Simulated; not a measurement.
Theory: DFT PBE, scalar-relativistic, plane waves, PAW. All cells share a 420 eV cutoff and Γ-centred k meshes spaced about 0.3 Å⁻¹ or finer (0.25 for metals, 2π included). No spin polarisation.

All energies are static (0 K, no zero-point motion).

Two relaxed structures of Si₂Sn₃:

A.

```
Si Sn
1.0
     4.02987    0.00000    0.00000
     0.00000    4.02987    0.00000
     0.00000    0.00000    7.59218
Si Sn
2 3
Direct
  0.50000 0.00000 0.27629
  0.00000 0.50000 0.72371
  0.00000 0.00000 0.00000
  0.50000 0.00000 0.65358
  0.00000 0.50000 0.34642
```

B.

```
Si Sn
1.0
     4.65160    0.00000    0.00000
    -2.32580    4.02840    0.00000
     0.00000    0.00000    6.62576
Si Sn
2 3
Cartesian
  2.3258 1.3428 5.1989
  0.0000 2.6856 1.4269
  0.0000 0.0000 0.0000
  2.3258 1.3428 2.3034
  0.0000 2.6856 4.3224
```

Question: Which form is favoured at zero pressure, and by what margin per atom?

Answer: A is lower, by 12 meV/atom. A has space group P-4m2 (No. 115), 24.7 Å³/atom and no gap on its mesh; B has the La2O3 (A sesquioxide) type, space group P-3m1 (No. 164), 24.8 Å³/atom and no gap. Counting Si atoms around Sn (those within 1.25 times the shortest such distance or 1.15 times the sum of covalent radii, 1.27 where that leaves under three; the shortest distance is added where it exceeds 1.18 times the sum of covalent radii; a slash parts the counts of unlike sites), A has Sn 4/5 and B has Sn 4/6 from 3.0 Å. Even the lower one lies +0.31 eV/atom against the reference forms of the elements (uncorrected), so neither is stable at this level. Both come from trial cells of a structure search, whose lowest cell (R-3m, 29.6 Å³/atom) lies 153 meV/atom below the lower of the two.

The k mesh leaves some 4 meV/atom of noise in the energy of each metallic cell. Cells relaxed within their symmetry can be saddle points. Some types were kept out of the candidates beforehand, so the set may lack a known form.

Cost: 3 of the runs behind this (PBE cell relaxation; inputs of 5 to 10 atoms) needed 68 s to 1.9 min of wall time each, on 1 to 4 threads of Arm Neoverse V2 or Intel Xeon Platinum 8488C (Sapphire Rapids). Launch command of the longest: `dft run input.yaml --threads 4 --pin off --max-ram 10240MiB --backend cpu --events-out ev --progress --plain --runs-dir out`. The hosts were shared, so the times are rough. The program was a development build.
